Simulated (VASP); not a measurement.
# C₆₂N: screened Coulomb integrals of an active space by constrained RPA

C₆₂N, defect, 63 atoms in the cell. PBE, constrained RPA for the effective Coulomb interaction; PAW potentials C_GW, N_GW (PBE set).

Target states: the levels about the Fermi energy that stand apart from the rest (chosen by energy alone, so states of the host may be among them); Empty bands asked for: 260; Cutoff of the response function (eV): 80; Charge (e): -1.

## Input

INCAR.step1:
```
SYSTEM = C62N
ENCUT = 420
PREC = Normal
ISMEAR = 0
SIGMA = 0.05
LASPH = .True.
EDIFF = 1E-5
NELECT = 254.0
GGA = PE
ISPIN = 2
MAGMOM = 63*0.05
LREAL = Auto
ALGO = Fast
IBRION = 2
NSW = 25
EDIFFG = -0.04
ISYM = 0
NELM = 80
LWAVE = .False.
LCHARG = .False.
```

INCAR.step2:
```
SYSTEM = C62N
ENCUT = 420
PREC = Accurate
ISMEAR = -1
SIGMA = 0.05
LASPH = .True.
EDIFF = 1E-7
NELECT = 254.0
GGA = PE
ALGO = Normal
NELM = 150
LWAVE = .True.
LCHARG = .False.
```

INCAR.step3, as INCAR.step2 but for:
```
- ALGO = Normal
- NELM = 150
+ ALGO = Exact
+ NELM = 1
+ NBANDS = 386
+ LOPTICS = .True.
```

INCAR.step4:
```
SYSTEM = C62N
ENCUT = 420
PREC = Accurate
ISMEAR = -1
SIGMA = 0.05
LASPH = .True.
NELECT = 254.0
GGA = PE
ALGO = CRPA
NBANDS = 392
ENCUTGW = 80
PRECFOCK = Fast
LOCALIZED_BASIS = BLOCH
LWAVE = .False.
LCHARG = .False.
NCRPA_BANDS = 126 127 128
NTARGET_STATES = 126 127 128
```

KPOINTS:
```
k-points
0
Gamma
  1 1 1
```

POSCAR.step1:
```
C62N
1.0
    7.1400000000      0.0000000000      0.0000000000
    0.0000000000      7.1400000000      0.0000000000
    0.0000000000      0.0000000000      7.1400000000
C N
62 1
Direct
    0.0016477700      0.2509531000      0.2505358500
    0.1242106800      0.3730644700      0.3763298700
    0.2513535700     -0.0001970700      0.2507589400
    0.3760944600      0.1261641200      0.3762904500
    0.2493618800      0.2521218100     -0.0017459300
    0.3762069000      0.3756917800      0.1262235600
    0.0026316600      0.0020790600      0.4983961100
    0.1226349100      0.1261441000      0.6235784100
   -0.0000173700      0.2511760900      0.7476977600
    0.1220448500      0.3753631600      0.8750621700
    0.2496557400      0.0000539700      0.7487948000
    0.3728802600      0.1247665900      0.8736390600
    0.2476982100      0.2507082400      0.4999140100
    0.3755693700      0.3736144300      0.6240783500
   -0.0013992200      0.4987582000      0.0002736800
    0.1239034000      0.6254986900      0.1254758500
    0.0028363600      0.7480493200      0.2512435600
    0.1248746700      0.8749803500      0.3729693800
    0.2493554700      0.5010408900      0.2498844800
    0.3751135200      0.6245928300      0.3766170400
    0.2499699300      0.7469181900     -0.0009692900
    0.3722425800      0.8704461600      0.1242575400
    0.0018677300      0.5000659900      0.4983577800
    0.1236824900      0.6265834900      0.6252207700
    0.0000672300      0.7499251200      0.7500537800
    0.1261280200      0.8757739000      0.8753021100
    0.2485394000      0.5007158400      0.7490416700
    0.3765320000      0.6232198200      0.8748072500
    0.2499896900      0.7481447500      0.5024117200
    0.3770453900      0.8743507200      0.6260808400
    0.5005303600     -0.0036604500      0.0003507000
    0.6249140800      0.1251165500      0.1234917700
    0.4996227600      0.2497503400      0.2516640000
    0.6254683900      0.3749922200      0.3771414100
    0.7492223400     -0.0005454200      0.2474555300
    0.8771976300      0.1263506100      0.3762841000
    0.7509368300      0.2501542700      0.0003018100
    0.8746470500      0.3747148500      0.1250760600
    0.5021174100      0.0007782700      0.4999181200
    0.6241885300      0.1241106500      0.6272446800
    0.5007096500      0.2500946100      0.7495151500
    0.6234467000      0.3749063600      0.8762236100
    0.7494502300     -0.0003182700      0.7496904300
    0.8751534900      0.1227688900      0.8746703100
    0.7488033700      0.2512389100      0.4989207300
    0.8758081900      0.3771350700      0.6245607900
    0.4991574600      0.5002681100     -0.0000028400
    0.6236083800      0.6256455500      0.1278228500
    0.4996385000      0.7497158600      0.2485365100
    0.6254469000      0.8732535300      0.3734496800
    0.7517922500      0.4987318600      0.2515145100
    0.8771349600      0.6253632000      0.3757750600
    0.7527342500      0.7497244700     -0.0008305400
    0.8731047200      0.8750584100      0.1270716300
    0.5013439700      0.4986805400      0.4988020000
    0.6242938800      0.6254093400      0.6247124500
    0.5003003600      0.7504156000      0.7495815500
    0.6249437300      0.8752893500      0.8748824000
    0.7507052100      0.5026202700      0.7508290900
    0.8750781700      0.6226384900      0.8755433600
    0.7472735600      0.7480265600      0.5011969700
    0.8759891200      0.8747900000      0.6226050300
    0.1244799000      0.1240493900      0.1258919300
```

Commands (each step's output is kept before the next begins):
```
cat potpaw_PBE.64/C_GW/POTCAR potpaw_PBE.64/N_GW/POTCAR > POTCAR
cp INCAR.step1 INCAR
cp POSCAR.step1 POSCAR
mpirun -np 8 vasp_gam > vasp.out
cp CONTCAR POSCAR
rm WAVECAR CHG
cp INCAR.step2 INCAR
mpirun -np 8 vasp_std > vasp.out
cp INCAR.step3 INCAR
mpirun -np 8 vasp_std > vasp.out
cp INCAR.step4 INCAR
mpirun -np 8 vasp_std > vasp.out
```

## Result

- Screened Coulomb integral, mean over all pairs of target states (eV): 1.15
- Bare Coulomb integral, mean over all pairs (eV): 7.18

Target levels:

| Band | Energy (eV) | Occupation |
|---|---|---|
| 126 | 10.43 | 1.00 |
| 127 | 11.83 | 0.50 |
| 128 | 11.83 | 0.50 |

Screened density-density integrals (eV):

| Band | 126 | 127 | 128 |
|---|---|---|---|
| 126 | 1.27 | 0.92 | 0.92 |
| 127 | 0.92 | 1.63 | 1.05 |
| 128 | 0.92 | 1.05 | 1.63 |

Screened exchange integrals (eV):

| Band | 126 | 127 | 128 |
|---|---|---|---|
| 126 | 1.27 | 0.22 | 0.22 |
| 127 | 0.22 | 1.63 | 0.29 |
| 128 | 0.22 | 0.29 | 1.63 |

Bare density-density integrals (eV):

| Band | 126 | 127 | 128 |
|---|---|---|---|
| 126 | 7.28 | 6.54 | 6.54 |
| 127 | 6.54 | 8.69 | 6.90 |
| 128 | 6.54 | 6.90 | 8.69 |

Limits: bands 127 and 128 have equal energies, and equal levels are mixed arbitrarily, so single integrals with them aren't fixed; at Gamma alone the cell of 63 atoms responds, the targets' own transitions included, like a medium with a dielectric constant of 8.6, and the screened values are too low where the host's own constant is smaller; no larger cell was tried.

VASP 6.6.1 took 173 s on 8 cores (Intel Xeon 6975P-C (Granite Rapids)), a shared host.
